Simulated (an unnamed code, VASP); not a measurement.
Two plane-wave programs on Bi

```
Bi
1.0
     3.19877    0.00000    0.00000
     0.00000    3.19877    0.00000
     0.00000    0.00000    3.47695
Bi
1
Direct
  0.00000 0.00000 0.50000
```

Alike in both runs: task relaxation of cell and atoms; functional PBE; k mesh 6 × 6 × 6; occupations gaussian, width 0.1 eV; no spin polarisation.

```csv
,VASP,unnamed code
version,VASP 6.6.1,unnamed code
potentials or method,"VASP PAW PBE potentials, release 64 (Bi_d)","scalar-relativistic, plane waves, PAW"
plane-wave cutoff (eV),600,420
valence electrons in the cell,15,15
```

|  | VASP | unnamed code | unnamed code less VASP |
| --- | --- | --- | --- |
| gap on the k mesh at the Fermi level, each at its own relaxed structure (eV) | none | none | - |
| relaxed volume (Å³/atom) | 35.28 | 35.29 | +0.012 |
| relaxed cell length with the largest relative difference (Å) | 3.274 | 3.270 | -0.0042 |
| energy change over the relaxation (meV/atom) | -35 | -35 | -0.1 |

A gap of «none» marks a metal or a gap that the smearing closes.

Caveats: spin-orbit coupling is left out, which moves the levels of the heavy elements.

How long it took:

- unnamed code: 5.1 s of wall time on 1 thread of an Intel Xeon at 2.7 GHz, started by `dft run input.yaml --threads 1 --pin off --max-ram 2560MiB --backend cpu --events-out ev --progress --plain --runs-dir out`.

Each run was timed once on a host shared with other jobs, which can slow it. The unnamed code's time covers its whole relaxation, of 5 steps. The unnamed code was a development build. These times show the scale of the cost.
